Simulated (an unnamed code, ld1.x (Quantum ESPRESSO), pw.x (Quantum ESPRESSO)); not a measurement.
## From atom to crystal: TM potential for tantalum (Ta)

tantalum (Ta), norm-conserving Troullier–Martins (Kleinman–Bylander form), made with ld1.x (Quantum ESPRESSO) 7.5 (LDA (PW92), scalar-relativistic). Core [Xe] 4f14, reference 5d3 6s2 6p0. Waves: 6p (bound, empty): rc 4.20 bohr; 5d (bound): rc 2.25 bohr; 6s (bound): rc 2.95 bohr. Local part: the s channel. Core correction: Bessel-smoothed model core, default radius (core density twice the valence density).

Crystal test: diamond Ta in pw.x 7.5, no spin, 8³ k-points, Fermi–Dirac smearing 0.01 Ry, cutoffs 50/200 Ry. The reference is all-electron LAPW (unnamed code) with the same functional, mesh and smearing; V0 and B0 come from Birch–Murnaghan fits to the pressures at five volumes. Errors are pseudo minus all-electron; Δ is the rms difference of the E(V) curves that follow from these fits, minima aligned, over ±6 % about the mean V0. Mesh and smearing are coarse, so the numbers serve the comparison and aren't converged zero-temperature values; the lattice is a test structure that the element need not adopt.

| V (Å³/atom) | P all-electron (GPa) | P pseudo (GPa) |
| --- | --- | --- |
| 24.831 | 4.36 | 6.58 |
| 25.485 | 2.04 | 4.19 |
| 26.138 | -0.04 | 2.02 |
| 26.791 | -1.90 | 0.06 |
| 27.445 | -3.57 | -1.71 |

All-electron: a0 = 5.935 Å (V0 = 26.13 Å³/atom), B0 = 78.8 GPa.

Pseudopotential: mean pressure error (GPa): +2.05; a0 (Å): 5.986; a0 error (%): +0.87; B0 error (%): -3.3; Δ (meV/atom): 11.6. The largest radius (4.20 bohr) exceeds half the bond length (2.43 bohr), so the spheres overlap, which is one possible source of error among others. This is a poor potential for the solid.

Q: At the middle volume, how do free energy and pressure move when the wave cutoff is lowered (ecutrho kept at four times it)?

A:

```
cutoff (Ry)  shift of F (meV/atom)  shift of P (GPa)
         22                 +351.7            -10.68
         30                  +13.2             -0.76
         40                   +1.6             +0.01
```

The run at the middle volume (29 k-points, 9 iterations) took about 8.3 s on one core of a shared host (Neoverse-V2, 96 threads, 742 GiB, load 43).
